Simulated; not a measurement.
Computed with DFT PBE, scalar-relativistic, plane waves, PAW. All cells share a 420 eV cutoff and Γ-centred k meshes spaced at most about 0.3 Å⁻¹ (about 0.25 or finer for metals, 2π included). No spin polarisation.

All energies are static (0 K, no zero-point motion).

Compare these two cells of Li5Sn2, each relaxed at this level.

A. Space group R-3m (No. 166), trigonal, a = 4.717 Å, c = 19.779 Å. Li on a site of symmetry -3m is surrounded by 8 Li at 2.88 Å and 6 Sn at 3.28 Å; Li on a site of symmetry 3m is surrounded by 5 Li at 2.78–2.88 Å, 3 Sn at 2.92 Å, 3 Sn at 3.31 Å and 3 Li at 3.34 Å; Li on a second site of symmetry 3m has 4 Sn at 2.77–2.87 Å, 4 Li at 2.78–2.88 Å and 6 Li at 3.31–3.34 Å; Sn has 7 Li at 2.77–2.92 Å, 1 Sn at 2.92 Å and 6 Li at 3.28–3.31 Å.

B. Space group I4mm (No. 107), tetragonal, a = 6.773 Å, c = 6.389 Å. Li on a site of symmetry m is surrounded by 6 Li at 2.84–3.23 Å, 4 Sn at 2.89 Å and 2 Li at 3.70 Å; around Li on a site of symmetry 4mm lie 8 Li at 2.84–3.01 Å and 4 Sn at 3.42 Å; Sn has 8 Li at 2.89 Å, 2 Sn at 3.19 Å and 2 Li at 3.42 Å.

Question: Which would you expect to be lower, and how large is the difference?

Answer: A is lower, by 143 meV/atom. A has space group R-3m (No. 166), 18.2 Å³/atom and no gap on its mesh; B has space group I4mm (No. 107), 20.9 Å³/atom and no gap. Counting all near atoms (those within 1.25 times the shortest distance at each site; a plus sign parts nearer from farther groups; a slash parts the counts of unlike sites), A has Li 8+6, Sn 8+6 and B has Li 10/8+4, Sn 8+4. The denser one is the lower, and pressure would at first widen the difference. Origin: A, reached from a cell as deposited in COD, among other starts; B, invented.

Cells relaxed within their symmetry can be saddle points.
